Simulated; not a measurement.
Theory: DFT PBE, scalar-relativistic, plane waves, PAW. All cells share a 420 eV cutoff and Γ-centred k meshes spaced about 0.3 Å⁻¹ or finer (0.25 for metals, 2π included). No spin polarisation.

Temperature and zero-point effects are left out.

Two forms of Ta₆Mo were relaxed alike.

A.

```
Ta Mo
1.0
     0.00000    4.11057    4.11057
     4.11057    0.00000    4.11057
     4.11057    4.11057    0.00000
Ta Mo
6 1
Direct
  0.50000 0.00000 0.00000
  0.00000 0.50000 0.50000
  0.00000 0.50000 0.00000
  0.50000 0.00000 0.50000
  0.00000 0.00000 0.50000
  0.50000 0.50000 0.00000
  0.50000 0.50000 0.50000
```

B.

```
Ta Mo
1.0
     6.14473    3.54766    0.95707
    -6.14473    3.54766    0.95707
     0.00000   -7.09532    0.95707
Ta Mo
6 1
Direct
  0.87125 0.44663 0.72993
  0.12875 0.55337 0.27007
  0.44663 0.72993 0.87125
  0.55337 0.27007 0.12875
  0.27007 0.12875 0.55337
  0.72993 0.87125 0.44663
  0.00000 0.00000 0.00000
```

Task: Which would you expect to be lower, and how large is the difference?

Result: B is lower, by 0.64 eV/atom. A has space group Fm-3m (No. 225), 19.8 Å³/atom and no gap on its mesh; B has Ta and Mo ordered on bcc sites, space group R-3 (No. 148), 17.9 Å³/atom and no gap. Counting all near atoms (those within 1.25 times the shortest distance at each site; a plus sign parts nearer from farther groups), A has Ta 10, Mo 12 and B has Ta 8+6, Mo 8+6. The denser one is the lower, and pressure would at first widen the difference. In A, Ta has 2 Mo at 2.91 Å and 8 Ta at 2.91 Å; Mo has 12 Ta at 2.91 Å. In B, around Ta lie 1 Mo at 2.81 Å, 7 Ta at 2.84–2.88 Å, 5 Ta at 3.22–3.37 Å and 1 Mo at 3.30 Å; Mo is surrounded by 6 Ta at 2.81 Å, 2 Mo at 2.87 Å and 6 Ta at 3.30 Å. Both come from trial cells of a structure search.

These runs have no spin–orbit coupling, which can matter for Ta. Trial moments fell under 0.15 μB along the way in Fm-3m and R-3; another start might hold them. Cells relaxed within their symmetry can be saddle points.

Wall times with 7 atoms in the input, where recorded: PBE single point (2 runs), 18 to 87 s each; PBE cell relaxation (2 runs), 30 s to 15 min each. They ran on one thread of Arm Neoverse V2. Launch command: `dft run input.yaml --threads 1 --pin off --max-ram 2560MiB --backend cpu --events-out ev --progress --plain --runs-dir out`. Each time covers all that its run computed. The hosts were shared, so the times are rough. The program was a development build.
